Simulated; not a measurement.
**SrAl2Si2: settings compared**

input.yaml:

```yaml
crystal:
  lattice:
    - [2.417096, 4.186528, 0.0]
    - [-2.417096, 4.186528, 0.0]
    - [0.0, 0.0, 5.043678]
  atoms:
    - { symbol: Si, position: [0.3333, 0.3334, 0.0976] }
    - { symbol: Si, position: [0.6667, 0.6666, 0.9024] }
    - { symbol: Al, position: [0.3333, 0.3334, 0.4589] }
    - { symbol: Al, position: [0.6667, 0.6666, 0.5411] }
    - { symbol: Sr, position: [0.0, 0.0, 0.0] }
  symmetry: { tolerance: 0.0003 }
kpoints:
  mp_grid: { grid: [4, 4, 4], shift: [0, 0, 0] }
magnetization:
  spin_polarized: false
scf:
  occupations: { method: fermi_dirac, width: 0.0858 }
hamiltonian:
  pseudopotentials: { kind: paw }
  xc: pbe
basis:
  ecutwfc: 420
output:
  forces: true
  stress: true
  eigenvalues: true
relax:
  max_steps: 40
  cell: {}
```

Run with:

```bash
dft run input.yaml --threads 1 --pin off --max-ram 2560MiB --backend cpu --events-out ev --progress --plain --runs-dir out
```

Origin of the cell: a known structure type with other elements, at an estimated volume, so it need not be a known compound.

Output of this run (shortened):

```
Warning: the atoms were moved onto the symmetric positions of the space group found under crystal.symmetry.tolerance 3.0e-4 (fractional; no operation is sought that the atoms, as they stand i […]
Pseudopotentials: kind: paw
Pseudopotential: Si, paw, valence charge 4, recommended cutoff 420 eV (normal), Si.paw
Pseudopotential: Al, paw, valence charge 3, recommended cutoff 420 eV (normal), Al.paw
Pseudopotential: Sr, paw, valence charge 10, recommended cutoff 420 eV (normal), Sr.paw
Functional definition: PBE
  exchange = pbe_x(kappa = kappa, mu = beta*pi^2/3)
  correlation = pbe_c(beta = beta)
Crystal: 5 atoms, lattice volume = 102.076 Å³
Basis set: ecut = 420 eV, 1973 PW (Γ), exchange–correlation on 72×72×72 points (8 copies of the dense FFT grid, shifted against one another)
Bands: 17, of which v1, the nominal top of the filled ones, is band 12 counted from 1 (11 counted from 0)
Symmetry: 12 space group operations
[… 8 lines left out …]
Initial density: superposition of atomic densities (neutral atoms: chi_scale 0, normalization atom), corrected by the library's trained network
Functional: x = pbe(κ = 0.804, μ = 0.219515), c = pbe(β = 0.066725)
SCF iter   1: F=—  HF=-5882.505804 eV  Δρ=3.45e-3  dr2=1.42e-2
SCF iter   2: F=—  HF=-5882.505932 eV  Δρ=2.00e-3  dr2=4.85e-3
SCF iter   3: F=—  HF=-5882.505760 eV  Δρ=2.78e-4  dr2=1.97e-4
SCF iter   4: F=—  HF=-5882.505755 eV  Δρ=1.19e-4  dr2=3.78e-5
SCF iter   5: F=—  HF=-5882.505692 eV  Δρ=3.79e-5  dr2=3.50e-6
SCF iter   6: F=—  HF=-5882.505692 eV  Δρ=9.94e-6  dr2=2.22e-7
SCF iter   7: F=-5882.505692 eV  HF=-5882.505692 eV  Δρ=1.73e-6  dr2=4.71e-9
relax step   1: F+E_penalty+E_count = -5882.505692 eV  Δ(F+E_penalty+E_count) = +0.000e0 eV  max|allowed force component| = 1.391e1 eV/Å  Δτ_max = 0.0000 Å  P = +31.248 GPa  Ω = 102.076 Å³  ( […]
relax step   2: F+E_penalty+E_count = -5887.665053 eV  Δ(F+E_penalty+E_count) = -5.159e0 eV  max|allowed force component| = 4.200e0 eV/Å  Δτ_max = 0.1902 Å  P = +10.123 GPa  Ω = 109.356 Å³  e […]
relax step   3: F+E_penalty+E_count = -5888.594900 eV  Δ(F+E_penalty+E_count) = -9.298e-1 eV  max|allowed force component| = 2.173e0 eV/Å  Δτ_max = 0.1781 Å  P = +3.340 GPa  Ω = 116.056 Å³  e […]
relax step   4: F+E_penalty+E_count = -5889.058302 eV  Δ(F+E_penalty+E_count) = -4.634e-1 eV  max|allowed force component| = 8.721e-1 eV/Å  Δτ_max = 0.1944 Å  P = +1.505 GPa  Ω = 115.364 Å³ […]
relax step   5: F+E_penalty+E_count = -5889.229577 eV  Δ(F+E_penalty+E_count) = -1.713e-1 eV  max|allowed force component| = 4.134e-1 eV/Å  Δτ_max = 0.1988 Å  P = +0.647 GPa  Ω = 116.272 Å³ […]
[… 13 lines left out …]
relax step  19: F+E_penalty+E_count = -5892.064304 eV  Δ(F+E_penalty+E_count) = -3.289e-5 eV  max|allowed force component| = 1.475e-3 eV/Å  Δτ_max = 0.0008 Å  P = -0.000 GPa  Ω = 112.529 Å³ […]
relax step  20: F+E_penalty+E_count = -5892.189869 eV  Δ(F+E_penalty+E_count) = -1.256e-1 eV  max|allowed force component| = 1.333e-3 eV/Å  Δτ_max = 0.0000 Å  P = +0.629 GPa  Ω = 112.529 Å³  stress off target by 1.81e0 GPa […]
relax step  21: F+E_penalty+E_count = -5892.198707 eV  Δ(F+E_penalty+E_count) = -8.838e-3 eV  max|allowed force component| = 3.422e-2 eV/Å  Δτ_max = 0.0189 Å  P = -0.431 GPa  Ω = 114.989 Å³ […]
relax step  22: F+E_penalty+E_count = -5892.202710 eV  Δ(F+E_penalty+E_count) = -4.003e-3 eV  max|allowed force component| = 7.129e-3 eV/Å  Δτ_max = 0.0086 Å  P = +0.004 GPa  Ω = 113.902 Å³ […]
relax step  23: F+E_penalty+E_count = -5892.202958 eV  Δ(F+E_penalty+E_count) = -2.479e-4 eV  max|allowed force component| = 7.260e-3 eV/Å  Δτ_max = 0.0000 Å  P = +0.005 GPa  Ω = 113.902 Å³  stress off target by 1.68e-2 GPa […]
SCF 23 converged in 6 iterations: F = -5892.202958 eV  dr2 = 2.84e-12
basis re-selected at this cell: Δ(F+E_penalty+E_count) = -2.479e-4 eV, ΔP = +0.001 GPa vs the last step (what re-selecting the basis moved, of the pressure what is left beyond the Pulay corre […]
SCF converged after 6 iterations
Free energy (F): -5892.202958 eV
Harris-Foulkes:  -5892.202958 eV  (|F-HF|=1.82e-12)
Internal energy: -5892.174617 eV  (E = F + TS)
E sigma→0 (E₀):  -5892.188788 eV
Entropy (-TS):   -0.028340 eV (-5.668 meV/atom)
Fermi energy:    6.711876 eV
--- Per-component energies (eV) ---
  E_band       = -76.230240
  E_kinetic    = 370.027294
  E_local      = -780.651543  (includes V_loc(G=0)·N_el)
  E_nonlocal   = 274.322222
  E_hartree    = 212.668896
  E_xc         = -362.427996
  E_vxc        = -312.540925  (∫ρ·V_xc dr)
  E_paw        = -4654.787430  (= ΣΔE_a)
  E_vpaw       = -52.725074  (= ΣTr[D̂ρ^β])
  E_aug_tail   = 0.000008  (compensation charges beyond the density's cutoff)
  E_ewald      = -951.326070
  E_smearing   = -0.028340  (= −TS)
  Σ components = -5892.202958   (vs F -5892.202958, Δ=0.00e0)
--- Forces (eV/Å), atoms counted from 1 ---
  atom   1  Si     0.000000     0.000000     0.007260
  atom   2  Si    -0.000000    -0.000000    -0.007260
  atom   3  Al     0.000000     0.000000     0.001498
  atom   4  Al    -0.000000    -0.000000    -0.001498
  atom   5  Sr    -0.000000    -0.000000     0.000000
  max |Σ_I F_I| component: 5.55e-17 eV/Å
--- Stress (GPa, compression-positive) ---
        0.015629      -0.000000      -0.000000
       -0.000000       0.015629       0.000000
       -0.000000       0.000000      -0.016832
  P = ⅓ Tr σ = 0.0048 GPa (0.048 kbar)
--- Relaxed structure (21 steps of the walk, 21 accepted, 2 SCFs on fresh bases) ---
  F+E_penalty+E_count = -5892.202958 eV   max|allowed force component| = 7.260e-3 eV/Å   (the final SCF, on the basis selected at the relaxed cell)
  cell:  # Å, volume = 113.9016 Å³
    - [2.110644, 3.655742, 0.0]
    - [-2.110644, 3.655742, 0.0]
    - [0.0, 0.0, 7.380900]
  atoms:
    - { symbol: Si, position: [0.333333, 0.333333, 0.277080] }
    - { symbol: Si, position: [0.666667, 0.666667, 0.722920] }
    - { symbol: Al, position: [0.333333, 0.333333, 0.625276] }
    - { symbol: Al, position: [0.666667, 0.666667, 0.374724] }
    - { symbol: Sr, position: [0.0, 0.0, -1.100e-18] }
```

The same input was run again with these changes:

1. `scf.eigensolver.kind` default → davidson
2. `magnetization` { spin_polarized: false } → { spin_polarized: true } (starts: flip); typed moments: none
3. `kpoints.mp_grid.grid` [4, 4, 4] → [1, 1, 1]; `basis.ecutwfc` 420 → "500 eV"; `scf.lower_state_search` default → standard
4. `scf.initial_density.chi_scale` default → 0.3; `hamiltonian.dispersion` default → d4

| run | end | SCF iterations | volume (Å³/atom) | max force component (eV/Å) | moment (μB) | ΔE(σ→0) (meV/atom) |
| --- | --- | --- | --- | --- | --- | --- |
| base | converged | 132 | 22.78 | 0.007 | – | 0 |
| 1 | converged | 142 | 22.78 | 0.007 | – | 0.00 |
| 2 | converged | 148 | 22.78 | 0.007 | 0.00 | 0.00 |
| 3 | converged | 54 | 24.73 | 0.000 | – | 800.52 |
| 4 | converged | 143 | 22.06 | 0.001 | – | – |

Energies are compared only where functional, datasets, charge and starting cell are the same.

Run 3 relaxed to another structure than the base run, so its differences aren't those of the setting alone.

Not properties of the system: run 3 (too coarse or loose: `kpoints.mp_grid.grid` = [1, 1, 1]).

Caveats of the base run: no dispersion correction, so spacings can come out too large where layers or molecules are weakly bound; the given cell is far from equilibrium, with atoms too close or a volume far off; the k mesh is coarse if the cell is a metal; the relaxation held the start's symmetry, so the end may be a saddle point.

Run 2: spin is on but no moment was typed.
Run 3: the end state was compared with a single point and may differ.

The base run ran for 27 s on 1 thread of Intel(R) Xeon(R) 6975P-C (Granite Rapids) (shared host), peak memory 0.41 GiB, from the program's own first density.
